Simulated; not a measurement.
BaCdCl4: a bulk modulus from differences

The structure comes from a generated guess, relaxed at this level; another structure or a mixture of phases may lie lower.

Method: DFT PBE, scalar-relativistic, plane waves, PAW. Cutoff 420 eV, Γ-centred 6×6×6 mesh (6-atom cell), Gaussian smearing of 0.02 eV, no spin polarisation.

```
Ba Cd Cl
1.0
    -3.47116    3.47116    4.01386
     3.47116   -3.47116    4.01386
     3.47116    3.47116   -4.01386
Ba Cd Cl
1 1 4
Direct
  0.50000 0.50000 0.00000
  0.00000 0.00000 0.00000
  0.97965 0.38853 0.00000
  0.38853 0.97965 0.00000
  0.61147 0.61147 0.59112
  0.02035 0.02035 0.40888
```

The cell was set to several volumes, with shape and atoms relaxed at each where symmetry leaves them free. Pressure is positive in compression, and energies count from the lowest row.

| row | V (Å³/atom) | P (GPa) | ΔE (meV/atom) | gap on mesh (eV) |
| --- | --- | --- | --- | --- |
| 1 | 28.373 | 3.70 | 39.3 | 3.66 |
| 2 | 29.340 | ? | ? | ? |
| 3 | 30.307 | 1.51 | 8.6 | 3.70 |
| 4 | 31.275 | 0.68 | 2.0 | 3.70 |
| 5 | 32.242 | 0.01 | 0.0 | 3.71 |
| 6 | 33.209 | -0.55 | 1.6 | 3.72 |
| 7 | 34.176 | -0.84 | 5.7 | 3.75 |
| 8 | 35.466 | -1.07 | 13.8 | 3.79 |

**Question.** Find B = −V·ΔP/ΔV from rows 4 and 6 and from rows 1 and 3, and from the two its slope B′ and its value B0 at zero pressure.

**Answer.** Rows 4 and 6 give −(31.275 + 33.209)/2 × (-0.55 − (0.68))/(33.209 − 31.275) = 20.5 GPa at a mean pressure of 0.07 GPa. Rows 1 and 3 give −(28.373 + 30.307)/2 × (1.51 − (3.70))/(30.307 − 28.373) = 33.2 GPa at a mean pressure of 2.60 GPa. So B′ = (33.2 − 20.5)/(2.60 − (0.07)) = 5.02 and B0 = 20.5 − 5.02 × (0.07) = 20.1 GPa. A third-order Birch–Murnaghan fit to all the energies gives B0 = 18.4 GPa and B′ = 7.5.

**Question.** Estimate the pressure and energy of row 2.

**Answer.** From row 5, V0 = 32.242 × (1 + (0.01)/20.1) = 32.258 Å³/atom. Murnaghan's form P = (B0/B′)·[(V0/V)^B′ − 1] gives (20.1/5.02) × [(32.258/29.340)^5.02 − 1] = 2.44 GPa; the computed pressure is 2.48 GPa, so the estimate is off by -0.04 GPa. The work of compression from row 3, with the mean of the two pressures, gives ΔE = 8.6 + (2.44 + 1.51)/2 × (30.307 − 29.340)/160.2 × 1000 = 20.5 meV/atom (1 eV/Å³ = 160.2 GPa); the computed value is 20.6 meV/atom.

**Question.** Fit the gap against pressure through the other rows and estimate it at the computed pressure of row 2.

**Answer.** Over the 7 rows the mean pressure is 0.4914 GPa and the mean gap is 3.719 eV. The sums of products of deviations are S_xx = 16.9 and S_xy = -0.3611, so the slope is -0.3611/16.9 = -0.02137 (r = -0.87, rms misfit 0.02 eV). At 2.48 GPa the line gives 3.719 + (-0.02137) × (2.48 − 0.4914) = 3.68 eV. The computed value is 3.67 eV, so the line is off by +0.01 eV, no more than the largest miss among the fitted rows (0.04 eV). The rows follow a line poorly: the gap bends, or the lowest transition changes along the series.

Kohn–Sham gaps at this level usually fall short of measured ones. All volumes keep the k mesh of the relaxed cell. A later test with randomly moved atoms came back to the same energy, though modes that don't fit the test's cell weren't probed.

Wall time of the runs with 6 atoms in the input, where recorded: PBE cell relaxation (2 runs), 36 to 74 s each; PBE fixed-volume relaxation (7 runs), 41 to 81 s each. They ran on one thread of Arm Neoverse V2. Launch command: `dft run input.yaml --threads 1 --pin off --max-ram 2560MiB --backend cpu --events-out ev --progress --plain --runs-dir out`. This isn't a like-for-like benchmark. The hosts were shared with other jobs. The program was a development build.
